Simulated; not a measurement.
**armchair SiC nanoribbon (N = 4, H edges): bands by functional and under strain**

What gap, if any, does the armchair SiC nanoribbon (N = 4, H edges) have, and how does it change with the functional and under strain?

Program: an electronic-structure code. Level of theory: DFT PBE, plane waves, PAW; relaxation of a wire's period, in the first sound run; inputs show where later runs differ. Results are calculated unless marked as measured.

### 1. Set-up

The cell holds 12 atoms: 4 Si, 4 C and 4 H. Its edges and angles: a = 14.110 Å, b = 7.000 Å, c = 5.370 Å, α = 90.0°, β = 90.0°, γ = 90.0°. Vacuum lies along a and b. The structure's axis is c.

### 2. Relaxing the period

Band widths follow the bond lengths, so the wire is relaxed first. The atoms and the third cell vector are free; the box across stays fixed as vacuum. A Fermi-Dirac smearing is set since the result may be a metal. The pressure printed is a third of the stress's trace over the whole box, vacuum included; only the stress along the axis is relaxed.

input.yaml

```yaml
crystal:
  lattice:
    - [14.11, 0.0, 0.0]
    - [0.0, 7.0, 0.0]
    - [0.0, 0.0, 5.37]
  atoms:
    - { symbol: Si, position: [0.335205958, 0.5, 0.0] }
    - { symbol: Si, position: [0.554934587, 0.5, 0.0] }
    - { symbol: C, position: [0.335205958, 0.5, 0.333333333] }
    - { symbol: C, position: [0.554934587, 0.5, 0.333333333] }
    - { symbol: H, position: [0.751953832, 0.5, 0.367783985] }
    - { symbol: H, position: [0.269532877, 0.5, 0.432960894] }
    - { symbol: Si, position: [0.445070273, 0.5, 0.5] }
    - { symbol: Si, position: [0.664798901, 0.5, 0.5] }
    - { symbol: C, position: [0.445070273, 0.5, 0.833333333] }
    - { symbol: C, position: [0.664798901, 0.5, 0.833333333] }
    - { symbol: H, position: [0.248051028, 0.5, 0.867783985] }
    - { symbol: H, position: [0.730471983, 0.5, 0.932960894] }
kpoints:
  mp_grid: { grid: [1, 1, 15] }
scf:
  occupations: { method: fermi_dirac, width: 0.05 }
hamiltonian:
  xc: pbe
relax:
  cell: { fix: [a, b, alpha, beta, gamma] }
  max_steps: 60
```

Launch:

```bash
$ dft run input.yaml --threads 8 --pin off --max-ram 16384MiB --backend cpu --events-out ev --progress --plain --runs-dir out
```

Numbers of over 12 decimals in the logs are rounded to 6 here.

Log:

```text
Engine: dft, x86_64-unknown-linux-gnu
Pseudopotentials: kind: paw
Pseudopotential: Si, paw, valence charge 4, recommended cutoff 420 eV (normal), Si.paw
Pseudopotential: C, paw, valence charge 4, recommended cutoff 420 eV (normal), C.paw
Pseudopotential: H, paw, valence charge 1, recommended cutoff 420 eV (normal), H.paw
Functional definition: PBE
  parameter kappa = 0.804
  parameter beta = 0.066725
  exchange = pbe_x(kappa = kappa, mu = beta*pi^2/3)
  correlation = pbe_c(beta = beta)
Crystal: 12 atoms, lattice volume = 530.395 Å³
Basis set: ecut = 420 eV, 10377 PW (Γ), exchange–correlation on 192×96×72 points (8 copies of the dense FFT grid, shifted against one another)
Bands: 30, of which v1, the nominal top of the filled ones, is band 18 counted from 1 (17 counted from 0)
Symmetry: 4 space group operations
Space group: Pmc21 (ITA 26), of the structure as read, at distance tolerance 8.1e-5 Å
k-points: 8 of 15 (time reversal used)
Non-local potential: Si, projectors of the file, l = 0: 2, l = 1: 2, l = 2: 2
Non-local potential: C, projectors of the file, l = 0: 2, l = 1: 2, l = 2: 1
Non-local potential: H, projectors of the file, l = 0: 2, l = 1: 1
PAW form: soft (Blöchl's): semilocal exchange-correlation on the pseudo side does not see the compensation charge
PAW one-centre angular grid: Si, 110 points (default); XC on 64 Gauss nodes
PAW one-centre angular grid: C, 110 points (default); XC on 64 Gauss nodes
PAW one-centre angular grid: H, 110 points (default); XC on 64 Gauss nodes
Initial density: superposition of atomic densities (neutral atoms: chi_scale 0, normalization atom), corrected by the library's trained network
Initial wavefunctions: pseudopotential atomic-orbital guess
Functional: x = pbe(κ = 0.804, μ = 0.219515), c = pbe(β = 0.066725)
SCF iter   1: F=—  HF=-3606.850617 eV  |F-HF|=—  |Δ(HF+E_count)|=         —  Δρ=1.90e-3  dr2=2.77e-2  ethr=1.77e-3  ⟨swp⟩=8.0  Hψ=1485  notcnv=0  defer=9
preconditioner: auto → Resta (q_TF=auto, 1.743 Å⁻¹)  ε∞=1.9  [insulator: Δε(μ)=2.308 eV  Ē_g=10.128 eV  σ=0.050 eV  W_gap=1.00  n_scr=50 (ndim 8)  ℏωp=9.7 eV  f_vac=0.605  D(μ)=0.00/eV (n_scr^D=0)  ε∞_Penn≈1.9  vacuum switching on, ρ_ref=7.4e-3 e/Å³]
SCF iter   2: F=—  HF=-3606.861299 eV  |F-HF|=—  |Δ(HF+E_count)|=   1.07e-2  Δρ=1.03e-3  dr2=7.40e-3  ethr=7.70e-5  ⟨swp⟩=2.1  Hψ=435  notcnv=0  defer=44
SCF iter   3: F=—  HF=-3606.865567 eV  |F-HF|=—  |Δ(HF+E_count)|=   4.27e-3  Δρ=5.45e-4  dr2=2.55e-3  ethr=2.06e-5  ⟨swp⟩=2.2  Hψ=374  notcnv=0  defer=44
SCF iter   4: F=—  HF=-3606.866312 eV  |F-HF|=—  |Δ(HF+E_count)|=   7.45e-4  Δρ=1.08e-4  dr2=8.21e-5  ethr=7.07e-6  ⟨swp⟩=2.9  Hψ=390  notcnv=0  defer=44
SCF iter   5: F=—  HF=-3606.866762 eV  |F-HF|=—  |Δ(HF+E_count)|=   4.50e-4  Δρ=4.12e-5  dr2=9.03e-6  ethr=2.28e-7  ⟨swp⟩=2.9  Hψ=383  notcnv=0  defer=44
SCF iter   6: F=—  HF=-3606.866768 eV  |F-HF|=—  |Δ(HF+E_count)|=   6.06e-6  Δρ=1.36e-5  dr2=1.22e-6  ethr=2.51e-8  ⟨swp⟩=2.2  Hψ=327  notcnv=0  defer=44
SCF iter   7: F=—  HF=-3606.866768 eV  |F-HF|=—  |Δ(HF+E_count)|=   8.68e-7  Δρ=5.06e-6  dr2=1.87e-7  ethr=3.38e-9  ⟨swp⟩=2.0  Hψ=340  notcnv=0  defer=44
SCF iter   8: F=-3606.866769 eV  HF=-3606.866768 eV  |F-HF|=1.75e-8  |Δ(HF+E_count)|=   3.14e-8  Δρ=1.17e-6  dr2=4.27e-9  ethr=2.78e-10  ⟨swp⟩=5.0  Hψ=778  notcnv=0
SCF 1 converged in 8 iterations: F = -3606.866769 eV  dr2 = 4.27e-9
  greatest PAW one-centre occupation: 0.652 electrons in one spin orbital (limit 2), on the C atom at site 2 (counted from 0), in its partial waves of l = 0
relax step   1: F+E_penalty+E_count = -3606.86676850 eV  Δ(F+E_penalty+E_count) = +0.000e0 eV  max|allowed force component| = 1.905e0 eV/Å  Δτ_max = 0.0000 Å  P = +0.163 GPa  Ω = 530.395 Å³  fix = [a, b, alpha, beta, gamma]  reactions: a +0.550, b +0.262 GPa  (8 SCF iters, dr2 threshold 1.00e-7 eV, accepted)
Crystal: 12 atoms, lattice volume = 533.774 Å³
Basis set: ecut = 420 eV, 10423 PW (Γ), exchange–correlation on 192×96×72 points (8 copies of the dense FFT grid, shifted against one another)
Initial density: handed on by an earlier stage of this run
Initial wavefunctions: those handed on with the density
iter 1 solved again at ethr=7.78e-5 eV; its pass at ethr=3.10e-3 eV (dr2=2.80e-2 eV) is discarded
SCF iter   1: F=—  HF=-3607.049854 eV  |F-HF|=—  |Δ(HF+E_count)|=         —  Δρ=2.85e-3  dr2=2.83e-2  ethr=7.78e-5  ⟨swp⟩=3.0  Hψ=1429  notcnv=0
preconditioner: auto → Resta (q_TF=auto, 1.741 Å⁻¹)  ε∞=1.9  [insulator: Δε(μ)=2.393 eV  Ē_g=10.110 eV  σ=0.050 eV  W_gap=1.00  n_scr=50 (ndim 8)  ℏωp=9.6 eV  f_vac=0.607  D(μ)=0.00/eV (n_scr^D=0)  ε∞_Penn≈1.9  vacuum switching on, ρ_ref=7.4e-3 e/Å³]
SCF iter   2: F=—  HF=-3607.044729 eV  |F-HF|=—  |Δ(HF+E_count)|=   5.12e-3  Δρ=1.31e-3  dr2=5.42e-3  ethr=7.78e-5  ⟨swp⟩=2.0  Hψ=354  notcnv=0
SCF iter   3: F=—  HF=-3607.044495 eV  |F-HF|=—  |Δ(HF+E_count)|=   2.34e-4  Δρ=4.23e-4  dr2=1.29e-3  ethr=1.51e-5  ⟨swp⟩=3.0  Hψ=414  notcnv=0
SCF iter   4: F=—  HF=-3607.044283 eV  |F-HF|=—  |Δ(HF+E_count)|=   2.12e-4  Δρ=1.29e-4  dr2=1.20e-4  ethr=3.59e-6  ⟨swp⟩=2.2  Hψ=362  notcnv=0
SCF iter   5: F=—  HF=-3607.044694 eV  |F-HF|=—  |Δ(HF+E_count)|=   4.11e-4  Δρ=2.94e-5  dr2=4.28e-6  ethr=3.35e-7  ⟨swp⟩=2.2  Hψ=341  notcnv=0
SCF iter   6: F=-3607.044696 eV  HF=-3607.044696 eV  |F-HF|=2.98e-7  |Δ(HF+E_count)|=   2.23e-6  Δρ=1.08e-5  dr2=6.58e-7  ethr=3.33e-9  ⟨swp⟩=5.0  Hψ=814  notcnv=0
SCF 2 converged in 6 iterations: F = -3607.044696 eV  dr2 = 6.58e-7
  greatest PAW one-centre occupation: 0.652 electrons in one spin orbital (limit 2), on the C atom at site 9 (counted from 0), in its partial waves of l = 0
relax step   2: F+E_penalty+E_count = -3607.04469573 eV  Δ(F+E_penalty+E_count) = -1.779e-1 eV  max|allowed force component| = 7.860e-1 eV/Å  Δτ_max = 0.0513 Å  P = +0.033 GPa  Ω = 533.774 Å³  energy of the carried Pulay correction = -1.236e-3 eV  fix = [a, b, alpha, beta, gamma]  reactions: a +0.191, b +0.252 GPa  (6 SCF iters, dr2 threshold 1.20e-6 eV, accepted)
Crystal: 12 atoms, lattice volume = 534.682 Å³
Basis set: ecut = 420 eV, 10451 PW (Γ), exchange–correlation on 192×96×72 points (8 copies of the dense FFT grid, shifted against one another)
iter 1 solved again at ethr=3.98e-5 eV; its pass at ethr=3.10e-3 eV (dr2=1.43e-2 eV) is discarded
SCF iter   1: F=—  HF=-3607.080158 eV  |F-HF|=—  |Δ(HF+E_count)|=         —  Δρ=1.95e-3  dr2=1.48e-2  ethr=3.98e-5  ⟨swp⟩=3.4  Hψ=1210  notcnv=0
preconditioner: auto → Resta (q_TF=auto, 1.740 Å⁻¹)  ε∞=1.9  [insulator: Δε(μ)=2.495 eV  Ē_g=10.145 eV  σ=0.050 eV  W_gap=1.00  n_scr=50 (ndim 8)  ℏωp=9.6 eV  f_vac=0.606  D(μ)=0.00/eV (n_scr^D=0)  ε∞_Penn≈1.9  vacuum switching on, ρ_ref=7.5e-3 e/Å³]
SCF iter   2: F=—  HF=-3607.077401 eV  |F-HF|=—  |Δ(HF+E_count)|=   2.76e-3  Δρ=8.30e-4  dr2=2.47e-3  ethr=3.98e-5  ⟨swp⟩=2.0  Hψ=340  notcnv=0
SCF iter   3: F=—  HF=-3607.077266 eV  |F-HF|=—  |Δ(HF+E_count)|=   1.34e-4  Δρ=4.12e-4  dr2=7.12e-4  ethr=6.86e-6  ⟨swp⟩=2.0  Hψ=347  notcnv=0
SCF iter   4: F=—  HF=-3607.077622 eV  |F-HF|=—  |Δ(HF+E_count)|=   3.56e-4  Δρ=9.68e-5  dr2=4.17e-5  ethr=1.98e-6  ⟨swp⟩=2.2  Hψ=363  notcnv=0
SCF iter   5: F=—  HF=-3607.077627 eV  |F-HF|=—  |Δ(HF+E_count)|=   4.57e-6  Δρ=2.45e-5  dr2=3.46e-6  ethr=1.16e-7  ⟨swp⟩=2.5  Hψ=395  notcnv=0
SCF iter   6: F=-3607.077627 eV  HF=-3607.077627 eV  |F-HF|=7.18e-8  |Δ(HF+E_count)|=   6.47e-8  Δρ=8.75e-6  dr2=3.78e-7  ethr=3.33e-9  ⟨swp⟩=5.0  Hψ=787  notcnv=0
SCF 3 converged in 6 iterations: F = -3607.077627 eV  dr2 = 3.78e-7
  greatest PAW one-centre occupation: 0.654 electrons in one spin orbital (limit 2), on the C atom at site 9 (counted from 0), in its partial waves of l = 0
relax step   3: F+E_penalty+E_count = -3607.07762691 eV  Δ(F+E_penalty+E_count) = -3.293e-2 eV  max|allowed force component| = 8.181e-2 eV/Å  Δτ_max = 0.0297 Å  P = +0.112 GPa  Ω = 534.682 Å³  energy of the carried Pulay correction = -1.567e-3 eV  fix = [a, b, alpha, beta, gamma]  reactions: a +0.039, b +0.246 GPa  (6 SCF iters, dr2 threshold 1.20e-6 eV, accepted)
[...]
relax step   4: F+E_penalty+E_count = -3607.07815633 eV  Δ(F+E_penalty+E_count) = -5.294e-4 eV  max|allowed force component| = 1.563e-2 eV/Å  Δτ_max = 0.0037 Å  P = +0.083 GPa  Ω = 534.710 Å³  energy of the carried Pulay correction = -1.577e-3 eV  fix = [a, b, alpha, beta, gamma]  reactions: a +0.003, b +0.246 GPa  (5 SCF iters, dr2 threshold 4.18e-7 eV, accepted)
[...]
relax step   5: F+E_penalty+E_count = -3607.07819490 eV  Δ(F+E_penalty+E_count) = -3.857e-5 eV  max|allowed force component| = 2.199e-3 eV/Å  Δτ_max = 0.0034 Å  P = +0.082 GPa  Ω = 534.748 Å³  energy of the carried Pulay correction = -1.591e-3 eV  fix = [a, b, alpha, beta, gamma]  reactions: a +0.000, b +0.246 GPa  (5 SCF iters, dr2 threshold 1.53e-8 eV, accepted)
Basis set: ecut = 420 eV, 10451 PW (Γ), exchange–correlation on 192×96×80 points (8 copies of the dense FFT grid, shifted against one another)
Initial wavefunctions: pseudopotential atomic-orbital guess (no wavefunctions were taken with the density)
iter 1 solved again at ethr=2.29e-6 eV; its pass at ethr=3.10e-3 eV (dr2=8.25e-4 eV) is discarded
SCF iter   1: F=—  HF=-3607.079188 eV  |F-HF|=—  |Δ(HF+E_count)|=         —  Δρ=3.69e-5  dr2=4.01e-7  ethr=2.29e-6  ⟨swp⟩=4.2  Hψ=2157  notcnv=0
eigensolver tolerance schedule: the retry pair's looser diagonalisation over-reported the residual by 2054.07 of it (diagonalisation noise at an unbounded share of the residual, at the tolerance the schedule requests for it); recorded, not acted on — ethr = c·dr2/N_el stays at c = 1.0e-1
preconditioner: auto → Resta (q_TF=auto, 1.740 Å⁻¹)  ε∞=1.9  [insulator: Δε(μ)=2.478 eV  Ē_g=10.141 eV  σ=0.050 eV  W_gap=1.00  n_scr=50 (ndim 8)  ℏωp=9.6 eV  f_vac=0.605  D(μ)=0.00/eV (n_scr^D=0)  ε∞_Penn≈1.9  vacuum switching on, ρ_ref=7.5e-3 e/Å³]
SCF iter   2: F=—  HF=-3607.079640 eV  |F-HF|=—  |Δ(HF+E_count)|=   4.53e-4  Δρ=1.85e-5  dr2=9.34e-8  ethr=1.11e-9  ⟨swp⟩=3.4  Hψ=504  notcnv=0
SCF iter   3: F=—  HF=-3607.079869 eV  |F-HF|=—  |Δ(HF+E_count)|=   2.29e-4  Δρ=2.15e-6  dr2=1.10e-8  ethr=2.60e-10  ⟨swp⟩=2.5  Hψ=416  notcnv=0
SCF iter   4: F=—  HF=-3607.079873 eV  |F-HF|=—  |Δ(HF+E_count)|=   3.59e-6  Δρ=8.26e-7  dr2=3.16e-9  ethr=3.05e-11  ⟨swp⟩=2.0  Hψ=384  notcnv=0
SCF iter   5: F=—  HF=-3607.079873 eV  |F-HF|=—  |Δ(HF+E_count)|=   4.19e-7  Δρ=2.16e-7  dr2=2.24e-10  ethr=8.77e-12  ⟨swp⟩=2.0  Hψ=384  notcnv=0
SCF iter   6: F=-3607.079873 eV  HF=-3607.079873 eV  |F-HF|=2.93e-10  |Δ(HF+E_count)|=   3.50e-9  Δρ=9.74e-8  dr2=5.66e-11  ethr=1.00e-12  ⟨swp⟩=5.0  Hψ=781  notcnv=0
SCF 6 converged in 6 iterations: F = -3607.079873 eV  dr2 = 5.66e-11
relax step   6: F+E_penalty+E_count = -3607.07987344 eV  Δ(F+E_penalty+E_count) = -1.679e-3 eV  max|allowed force component| = 2.430e-3 eV/Å  Δτ_max = 0.0000 Å  P = +0.085 GPa  Ω = 534.748 Å³  fix = [a, b, alpha, beta, gamma]  reactions: a -0.001, b +0.249 GPa  stress off target by 7.44e-3 GPa on what of the cell is left free  SCF on the basis re-selected at this cell (its energy is not comparable with the rows above)  (6 SCF iters)
basis re-selected at this cell: Δ(F+E_penalty+E_count) = -1.679e-3 eV, ΔP = +0.003 GPa vs the last step (what re-selecting the basis moved, of the pressure what is left beyond the Pulay correction that the steps carried, after the strain that the cell walked since its last selection, with what the two solves' SCF thresholds leave and, on support functions, any second-order correction that the steps lacked; it is no measure of the basis error at this ecutwfc). The dense FFT grid was sized anew with the basis: this SCF ran on 96×48×40 points, the steps before it on 96×48×36, so part of this shift can come from that change (see relax.cell in the input reference). [rest of the remark cut]
SCF converged after 6 iterations
Free energy (F): -3607.079873 eV
Harris-Foulkes:  -3607.079873 eV  (|F-HF|=2.93e-10)
Internal energy: -3607.079873 eV  (E = F + TS)
E sigma→0 (E₀):  -3607.079873 eV
Fermi energy:    -1.334856 eV
--- Per-component energies (eV) ---
  E_band       = -290.278302
  E_kinetic    = 577.101263
  E_local      = -4077.771443  (includes V_loc(G=0)·N_el)
  E_nonlocal   = 218.181465
  E_hartree    = 1750.193777
  E_xc         = -447.396591
  E_vxc        = -468.819272  (∫ρ·V_xc dr)
  E_paw        = -2450.477107  (= ΣΔE_a)
  E_vpaw       = -39.353143  (= ΣTr[D̂ρ^β])
  E_aug_tail   = -0.005087  (compensation charges beyond the density's cutoff)
  E_ewald      = 823.093849
  E_smearing   = -0.000000  (= −TS)
  E_closure    = -0.000000  (closes the sum)
  Σ components = -3607.079873   (vs F -3607.079873, Δ=0.00e0)
--- Forces (eV/Å), atoms counted from 1 ---
  atom   1  Si     0.00030620    -0.00000000    -0.00242926
  atom   2  Si     0.00064476    -0.00000000     0.00142673
  atom   3  C     -0.00078405     0.00000000     0.00138254
  atom   4  C     -0.00122350     0.00000000    -0.00110400
  atom   5  H     -0.00082400     0.00000000     0.00180482
  atom   6  H     -0.00041007     0.00000000    -0.00107845
  atom   7  Si    -0.00064476     0.00000000     0.00142673
  atom   8  Si    -0.00030620     0.00000000    -0.00242926
  atom   9  C      0.00122350    -0.00000000    -0.00110400
  atom  10  C      0.00078405    -0.00000000     0.00138254
  atom  11  H      0.00082400    -0.00000000     0.00180482
  atom  12  H      0.00041007    -0.00000000    -0.00107845
  max |Σ_I F_I| component: 4.79e-6 eV/Å
--- Stress (GPa, compression-positive) ---
       -0.001284      -0.000000      -0.000000
       -0.000000       0.248756      -0.000000
       -0.000000      -0.000000       0.007435
  P = ⅓ Tr σ = 0.0850 GPa (0.850 kbar)
--- Relaxed structure (5 steps of the walk, 5 accepted, 1 SCFs on fresh bases) ---
  F+E_penalty+E_count = -3607.07987344 eV   max|allowed force component| = 2.430e-3 eV/Å   (the final SCF, on the basis selected at the relaxed cell)
  cell:  # Å, volume = 534.7478 Å³
    - [14.11, 0, 0]
    - [0, 7.0, 0]
    - [0, 0, 5.414071]
  atoms:
    - { symbol: Si, position: [0.340057, 0.500000, 0.00844393] }
    - { symbol: Si, position: [0.556306, 0.500000, 0.0012451] }
    - { symbol: C, position: [0.336153, 0.500000, 0.330755] }
    - { symbol: C, position: [0.553442, 0.500000, 0.332839] }
    - { symbol: H, position: [0.751505, 0.500000, 0.370631] }
    - { symbol: H, position: [0.267523, 0.500000, 0.423498] }
    - { symbol: Si, position: [0.443694, 0.500000, 0.501245] }
    - { symbol: Si, position: [0.659943, 0.500000, 0.508444] }
    - { symbol: C, position: [0.446558, 0.500000, 0.832839] }
    - { symbol: C, position: [0.663847, 0.500000, 0.830755] }
    - { symbol: H, position: [0.248495, 0.500000, 0.870631] }
    - { symbol: H, position: [0.732477, 0.500000, 0.923498] }
```

It took 9.8 s on 8 threads of Intel Xeon Platinum 8488C (Sapphire Rapids), shared host; peak memory 1 GiB; 60 s of CPU time.

Relaxation path:

```csv
step,energy less that of the first step (eV),largest force component (eV/Å),pressure (GPa),volume (Å³)
1,0.0000,1.9050,0.16,530.39
2,-0.1779,0.7860,0.03,533.77
3,-0.2109,0.0818,0.11,534.68
4,-0.2114,0.0156,0.08,534.71
5,-0.2114,0.0022,0.08,534.75
6*,-0.2131,0.0024,0.08,534.75
```

Relaxation steps marked * repeat the geometry before them on a plane-wave basis chosen anew for their cell, so energy and pressure can jump there.

Forces are held to the 4 operations that the run works with; a distortion that breaks them can't arise in this run.

```csv
cell as run,before,after,change
c (Å),5.370,5.414,+0.8 %
```

The atoms that moved most (Å, along periodic axes as changes of fractional coordinates times the final cell, across vacuum about the mean position):

```csv
atom,dx,dy,dz,length
Si1,0.068,0.000,0.046,0.082
Si8,-0.068,0.000,0.046,0.082
H6,-0.028,0.000,-0.051,0.059
H12,0.028,0.000,-0.051,0.059
C4,-0.021,0.000,-0.003,0.021
C9,0.021,0.000,-0.003,0.021
Si7,-0.019,0.000,0.007,0.021
Si2,0.019,0.000,0.007,0.021
```

Numbers from this step:

```yaml
cell_length_along_the_wire: 5.414 Å
```

The cell's length comes to 5.414 Å with spin left out.

(Part 1 of 3 ends here.)

[Logs are printed without paths, hosts, clocks, repeated set-up lines and the standing remarks that a program may print on its own settings, such as how far it seeks lower states.]

[Hosts, paths, dates, database ids (printed as entryN), source tags and the programs' standing remarks are cut or masked in the printed files.]
